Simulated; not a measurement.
All cells: G0W0@PBE, full frequency by contour deformation, all-electron datasets in plane waves (scalar-relativistic, Gaussian nuclei); response cutoff 200 eV, empty bands to 200 eV, primitive cells on a 4×4×4 mesh, no spin-orbit coupling. Band edges are those of the mesh. The mesh is coarse, the sums aren't at the basis limit and many cells are compressed or hypothetical, so the values aren't those of the ambient crystals.

(1) Order these cells by the electronic dielectric constant on this mesh, smallest first.
A. CaS (Fm-3m), 2 atoms, 20.7 Å³ an atom
B. LiH (Fm-3m), 2 atoms, 8.5 Å³ an atom
C. TiO₂ (Fm-3m), 3 atoms, 8.4 Å³ an atom

Results:

(1) B (5.1), A (5.5), C (9.7).

Model cells at fixed atoms, which needn't be the relaxed known crystals. Coarse meshes can put the dielectric constant off by a tenth and more.
